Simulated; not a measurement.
Structure relaxation of CaTi

All numbers below come from DFT PBE, scalar-relativistic, plane waves, PAW. Cutoff 420 eV, Γ-centred k mesh, Gaussian smearing, no spin polarisation in the final step.

The start puts CaTi on the CuAu (L1_0) structure type (P4/mmm, No. 123), with Ca in place of Cu, Ti in place of Au, at a guessed volume.

```yaml
crystal:
  lattice:
    - [3.24380, 0.00000, 0.00000]
    - [0.00000, 3.24380, 0.00000]
    - [0.00000, 0.00000, 4.25170]
  atoms:
    - { symbol: Ca, position: [0.50000, 0.50000, 0.50000] }
    - { symbol: Ti, position: [0.00000, 0.00000, 0.00000] }
```

Steps on the 6×6×4 mesh (2 atoms). 9 of 9 steps are shown, and the free energy counts from the last. Trial steps that were taken back and renewals of the plane-wave basis can be among the rows.

```tsv
step	ΔF (meV/atom)	V (Å³/atom)	P (GPa)
1	116.5	22.37	7.19
2	44.8	24.54	2.20
3	22.0	25.65	0.14
4	11.0	26.05	-0.79
5	7.3	25.48	-0.01
6	6.2	25.39	-0.09
7	0.9	25.39	0.29
8	0.0	25.47	0.10
9	0.0	25.47	0.10
```

A final relaxation ran on a 18×18×12 mesh. The relaxed crystal, P4/mmm (No. 123):

Space group P4/mmm (No. 123). a = 3.177 Å, b = 3.177 Å, c = 5.056 Å, α = 90.00°, β = 90.00°, γ = 90.00°
```
atom site symmetry x y z
  Ca    1d     4/mmm  0.5000  0.5000  0.5000
  Ti    1a     4/mmm  0.0000  0.0000  0.0000
```

```json
{"Volume per atom": "25.52 Å³", "Density": "2.86 g/cm³", "Energy over the elements": "0.69 eV/atom", "Gap on the 18×18×12 mesh": "0 eV (a metal)"}
```

Energies over the elements count from the elements' standard structures at the same level, with no empirical corrections.

The final run used a 18×18×12 mesh on its 2-atom cell and 0.10 eV smearing. The k mesh leaves about 4 meV/atom of noise in metals.

A later test with randomly moved atoms came back to it.

Cost: 5 runs of about 9 core-minutes in all, on Arm Neoverse V1 (shared hosts).